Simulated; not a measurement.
Theory: DFT PBE, scalar-relativistic, plane waves, PAW. Several structures of MgCd2SeS2 were relaxed, and the powder pattern of one of them was computed from 10° to 70° in 2θ (λ = 1.5406 Å; lines under 1 % are left out).

Cu Kα1 powder pattern (kinematic, no thermal factors).
| 2θ (°) | relative intensity |
| --- | --- |
| 15.79 | 37 |
| 23.69 | 4 |
| 23.78 | 42 |
| 25.00 | 24 |
| 28.60 | 42 |
| 31.89 | 8 |
| 33.76 | 18 |
| 33.82 | 32 |
| 34.72 | 100 |
| 37.47 | 3 |
| 40.11 | 11 |
| 40.16 | 20 |
| 41.71 | 1 |
| 47.12 | 52 |
| 47.16 | 1 |
| 48.49 | 28 |
| 49.20 | 4 |
| 51.31 | 7 |
| 53.44 | 6 |
| 54.70 | 15 |
| 54.82 | 4 |
| 55.31 | 6 |
| 57.26 | 12 |
| 59.21 | 5 |
| 60.42 | 12 |
| 60.54 | 9 |
| 63.03 | 7 |
| 64.68 | 5 |
| 64.72 | 18 |
| 66.65 | 3 |
| 68.33 | 3 |

Question: Which structure gives it?
A.

```
Mg Cd Se S
1.0
    -2.35963    2.35963    7.53014
     2.35963   -2.35963    7.53014
     2.35963    2.35963   -7.53014
Mg Cd Se S
1 2 1 2
Direct
  0.00000 0.00000 0.00000
  0.31955 0.31955 0.00000
  0.68045 0.68045 0.00000
  0.50000 0.50000 0.00000
  0.25000 0.75000 0.50000
  0.75000 0.25000 0.50000
```

B.

```
Mg Cd Se S
1.0
     4.68753    0.00000    0.00000
    -2.34376    4.05952    0.00000
     0.00000    0.00000    8.15807
Mg Cd Se S
1 2 1 2
Direct
  0.66667 0.33333 0.00000
  0.33333 0.66667 0.00000
  0.33333 0.66667 0.50000
  0.00000 0.00000 0.50000
  0.00000 0.00000 0.17272
  0.00000 0.00000 0.82728
```

C.

```
Mg Cd Se S
1.0
     5.14158    0.00000    0.00000
     0.00000    5.14158    0.00000
     0.00000    0.00000    5.55182
Mg Cd Se S
1 2 1 2
Direct
  0.00000 0.00000 0.50000
  0.50000 0.50000 0.25877
  0.50000 0.50000 0.74123
  0.00000 0.00000 0.00000
  0.00000 0.50000 0.00000
  0.50000 0.00000 0.00000
```

D.

```
Mg Cd Se S
1.0
     3.75202    0.00000    0.00000
     0.00000    3.75202    0.00000
     0.00000    0.00000   11.21733
Mg Cd Se S
1 2 1 2
Direct
  0.00000 0.00000 0.00000
  0.50000 0.00000 0.60613
  0.00000 0.50000 0.39387
  0.50000 0.50000 0.00000
  0.50000 0.00000 0.36481
  0.00000 0.50000 0.63519
```

Answer: D. Its strongest line, at 2θ = 34.72°, has d = λ/(2 sin θ) = 2.582 Å and is the (1 1 1) reflection of the conventional P-4m2 cell with a = 3.752 Å, c = 11.217 Å. The others have their strongest lines at 19.7° (A); 38.4° (B); 36.8° (C).

The cells needn't be stable.
